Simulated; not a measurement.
Suppose Si4Ru takes space group I4_1/amd (No. 141), with Si on 16h; Ru on 4b. The cell of Si4Ru is invented: species swapped into a database cell of Eu4Ir, with Si on the Eu sites and Ru on the Ir sites.

Computed with an electronic-structure code, DFT PBE, scalar-relativistic, plane waves, PAW. Cutoff 420 eV, Γ-centred mesh, Gaussian smearing, no spin polarisation.

Energies over the elements count from the elements' standard structures at the same level, with no fitted energy shifts.

Question: Predict the relaxed structure.

Answer:

Space group I4_1/amd:1 (No. 141). a = 7.272 Å, b = 7.272 Å, c = 5.884 Å, α = 90.00°, β = 90.00°, γ = 90.00°
```tsv
atom	site	symmetry	x	y	z
Si	16h	.m.	0.0000	0.1797	0.8575
Ru	4b	-4m2	0.0000	0.0000	0.5000
```

Si is surrounded by 2 Ru at 2.41–2.48 Å and 3 Si at 2.50–2.61 Å; Ru is surrounded by 8 Si at 2.41–2.48 Å. Another local minimum with the same sites may exist.

Question: And its energy and gap?

Answer: The energy over the elements is −0.06 eV/atom and the gap on the 8×8×8 mesh of the 10-atom cell is 0 eV (a metal).

The last run used Gaussian smearing of 0.10 eV. A structure relaxed within its symmetry needn't be a true minimum. Another cell of the same search, in P4/mmm, lies 141 meV/atom lower, so this cell isn't the stable form at this level.

Wall time of the runs, where recorded: PBE single point (10 atoms), 34 s; PBE cell relaxation (3 runs, 5 to 10 atoms), 49 s to 4.3 min each. They ran on one thread of Intel Xeon at 2.5 GHz (Skylake/Cascade Lake). The times give a sense of scale, and aren't a controlled comparison. The hosts were shared, and the program was a development build.
